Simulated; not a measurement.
# A plane-wave run on GaGeHCl

The input, for the program (plane waves, PAW):

```yaml
crystal:
  lattice:
    - [4.128797, 0.0, 0.0]
    - [-2.064399, 3.575645, 0.0]
    - [0.0, 0.0, 5.0587]
  atoms:
    - { symbol: Cl, position: [0.0, 0.0, 0.0] }
    - { symbol: H, position: [0.6667, 0.3333, 0.8759] }
    - { symbol: Ge, position: [0.3333, 0.6667, 0.4555] }
    - { symbol: Ga, position: [0.6667, 0.3333, 0.5423] }
  symmetry: { tolerance: 0.0003 }
kpoints:
  mp_grid: { grid: [9, 9, 7], shift: [0, 0, 0] }
  band_path:
    path:
      - [0.0, 0.0, 0.0]
      - [0.5, 7.0e-08, 0.0]
      - [0.33333333, 0.33333341, 0.0]
      - [0.0, 0.0, 0.0]
      - [0.0, 0.0, 0.5]
      - [0.5, 7.0e-08, 0.5]
      - [0.33333333, 0.33333341, 0.5]
      - [0.0, 0.0, 0.5]
      - [0.5, 7.0e-08, 0.5]
      - [0.5, 7.0e-08, 0.0]
      - [0.33333333, 0.33333341, 0.5]
    npoints: 6
magnetization:
  spin_polarized: false
scf:
  occupations: { method: gaussian, width: 0.0867 }
  lower_state_search: "off"
  max_iter: 200
hamiltonian:
  pseudopotentials: { kind: paw }
  xc: r2scan
basis:
  ecutwfc: 500
  fft_grid_basis: typed
output:
  forces: true
  stress: true
  eigenvalues: true
  bader: true
  populations: true
  elf: true
  write_potential: true
  volumetric_format: npy
  dos:
    e_range: [-12, 8]
    de: 0.05
    projected: { site_lists: { Cl: [Cl], Ga: [Ga], Ge: [Ge], H: [H] } }
checkpoint:
  read: saved_state
```

The saved state is an earlier solution for the same cell, perhaps on another mesh. 

Parts of the output:

```
SCF iter   1: F=-9191.2645 eV  Δρ=1.50e-3  dr2=3.63e-3  dr2_τ=2.17e-4
SCF iter   2: F=-9191.2666 eV  Δρ=6.93e-4  dr2=4.57e-4  dr2_τ=1.71e-5
SCF iter   3: F=-9191.2668 eV  Δρ=3.83e-4  dr2=1.58e-4  dr2_τ=2.23e-6
SCF iter   4: F=-9191.2668 eV  Δρ=1.89e-4  dr2=2.42e-5  dr2_τ=5.22e-7
SCF iter   5: F=-9191.2668 eV  Δρ=1.05e-4  dr2=7.89e-6  dr2_τ=1.24e-7
SCF iter   6: F=-9191.2668 eV  Δρ=5.83e-5  dr2=3.25e-6  dr2_τ=4.07e-8
SCF iter   7: F=-9191.2668 eV  Δρ=2.56e-5  dr2=8.28e-7  dr2_τ=1.18e-8
SCF iter   8: F=-9191.2668 eV  Δρ=7.38e-6  dr2=7.01e-8  dr2_τ=7.09e-10
Free energy (F): -9191.2668 eV
Harris-Foulkes:  -9191.2668 eV  (|F-HF|=3.33e-8)
Internal energy: -9191.2551 eV  (E = F + TS)
E sigma→0 (E₀):  -9191.2610 eV
Entropy (-TS):   -0.0117 eV (-2.929 meV/atom)
Fermi energy:    4.8827 eV
--- Per-component energies (eV) ---
  E_band       = -301.0506
  E_kinetic    = 396.5736
  E_local      = -5200.9105  (includes V_loc(G=0)·N_el)
  E_nonlocal   = 871.4209
  E_hartree    = 2312.1365
  E_xc         = -242.6968
  E_vxc        = -271.9281  (∫ρ·V_xc dr)
  E_paw        = -4698.4723  (= ΣΔE_a)
  E_vpaw       = -735.0142  (= ΣTr[D̂ρ^β])
  E_aug_tail   = -0.0003  (compensation charges beyond the density's cutoff)
  E_vtau       = 14.5280  (kinetic-family band-sum trace: ∫τ·v_τ [+ j·A + Jᵃ·Aᵃ] dr)
  E_ewald      = -2627.4310
  E_core_change = -1.8752  (= ΣΔE_core)
  E_smearing   = -0.0117  (= −TS)
--- Forces (eV/Å), atoms counted from 1 ---
  atom   1  Cl     0.0000     0.0000     0.7030
  atom   2  H      0.0000     0.0000    -0.9529
  atom   3  Ge     0.0000     0.0000    -0.4620
  atom   4  Ga     0.0000     0.0000     0.7119
--- Stress (GPa, compression-positive) ---
        2.5699       0.0000       0.0000
        0.0000       2.5699       0.0000
        0.0000       0.0000      -2.3157
  P = ⅓ Tr σ = 0.9414 GPa (9.414 kbar)
--- Löwdin populations: 4 sites ---
  site symbol       q [e]
     0     Cl      7.2993
     1      H      0.9640
     2     Ge     13.5993
     3     Ga     13.0252
  spilling = 0.0032 (of n_electrons = 35.0000)
```

Origin: a known structure type with other elements, at an estimated volume, so it need not be a known compound. Caveats: many states at the Fermi level without spin polarisation, so a magnetic state may lie lower.

Cost: the run behind this (4 atoms in its input) took 88 s of wall time on one thread (processor not recorded). The program was a development build.
